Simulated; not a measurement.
Computed with DFT PBE, scalar-relativistic, plane waves, PAW. All cells share a 420 eV cutoff and Γ-centred k meshes spaced about 0.3 Å⁻¹ or finer (0.25 for metals, 2π included). No spin polarisation.

Relaxed forms of Si₇P:

Cell 1.

```cif
data_structure
_symmetry_space_group_name_H-M 'R-3m:H'
_symmetry_Int_Tables_number 166
_cell_length_a 7.6030
_cell_length_b 7.6030
_cell_length_c 19.4215
_cell_angle_alpha 90.000
_cell_angle_beta 90.000
_cell_angle_gamma 120.000
_cell_volume 972.26
loop_
_atom_site_label
_atom_site_type_symbol
_atom_site_symmetry_multiplicity
_atom_site_Wyckoff_symbol
_atom_site_fract_x
_atom_site_fract_y
_atom_site_fract_z
_atom_site_occupancy
Si1 Si 6 c 0.66667 0.33333 0.77183 1
Si2 Si 18 h 0.50059 0.49941 0.93839 1
Si3 Si 18 h 0.16546 0.33092 0.89349 1
P1 P 6 c 0.00000 0.00000 0.92938 1
```

Cell 2.

```cif
data_structure
_symmetry_space_group_name_H-M 'P-3m1'
_symmetry_Int_Tables_number 164
_cell_length_a 3.7929
_cell_length_b 3.7929
_cell_length_c 27.4105
_cell_angle_alpha 90.000
_cell_angle_beta 90.000
_cell_angle_gamma 120.000
_cell_volume 341.49
loop_
_atom_site_label
_atom_site_type_symbol
_atom_site_symmetry_multiplicity
_atom_site_Wyckoff_symbol
_atom_site_fract_x
_atom_site_fract_y
_atom_site_fract_z
_atom_site_occupancy
Si1 Si 2 c 0.00000 0.00000 0.30536 1
Si2 Si 2 c 0.00000 0.00000 0.39121 1
Si3 Si 2 d 0.66667 0.33333 0.27559 1
Si4 Si 2 d 0.33333 0.66667 0.15937 1
Si5 Si 2 d 0.66667 0.33333 0.18925 1
Si6 Si 2 c 0.00000 0.00000 0.04315 1
Si7 Si 2 d 0.33333 0.66667 0.07306 1
P1 P 2 d 0.33333 0.66667 0.42512 1
```

Task: Order them by Kohn–Sham gap, widest first, and say which is lowest in energy.

Result: Gaps on the mesh: 0.63 eV for cell 2, none for cell 1. Lowest in energy is cell 2; cell 1 lies 34 meV/atom higher. The lowest form also has the widest gap. Counting Si atoms around P (those within 1.25 times the shortest such distance or 1.15 times the sum of covalent radii): cell 1 (R-3m, 20.3 Å³/atom) has P 3 and Si–Si bonds in all directions (shortest 2.34 Å); cell 2 (P-3m1, 21.3 Å³/atom) has P 3 and Si–Si nets (shortest 2.34 Å).

Gaps are read on each cell's k mesh and can be smaller between its points; Kohn–Sham gaps at this level usually fall short of measured ones, and a small gap can close altogether. No dispersion correction is applied, so the spacing and binding between layers, chains or molecules are poorly described (P-3m1), and this can change margins and order among such cells. With atoms moved at random, cell 2 came back. Cell 1 had no clear such test and can be a saddle point. Some structure types and database cells were kept out of the candidates from the start, so a known form may be missing.

Both forms satisfy the octet rule in the same way: each P keeps three Si neighbours and a lone pair, while every Si stays four-coordinate, as in diamond-type silicon. What differs is where the lone pairs point. In cell 2, P takes the outermost sites of thick Si(111)-like slabs, so the lone pairs replace surface dangling bonds and face the space between slabs, the familiar passivation of this surface by group 15 elements. This leaves a gap of 0.63 eV.

In cell 1, the P atoms face each other in pairs inside a continuous Si framework, too far apart for a normal P–P single bond. Repulsion between their lone pairs probably accounts for much of the 34 meV/atom penalty. It may also push the antibonding lone-pair combination up into the silicon-like conduction states, so the missing gap need not mean donor-type metallicity; the functional's gap underestimation could equally be responsible. The energy order doesn't show that either form is stable against separation into silicon and a phosphorus-richer silicon phosphide.

Wall times, where recorded: PBE cell relaxation (2 runs, 16 atoms), 43 s to 2.9 min each on one thread; PBE phonon run, 20 min on 3 threads. They ran on Intel Xeon Platinum 8488C (Sapphire Rapids). Launch command of the longest: `dft run input.yaml --threads 3 --pin off --max-ram 7680MiB --backend cpu --events-out ev --progress --plain --runs-dir out`. This isn't a like-for-like benchmark. The hosts were shared, and the program was a development build.
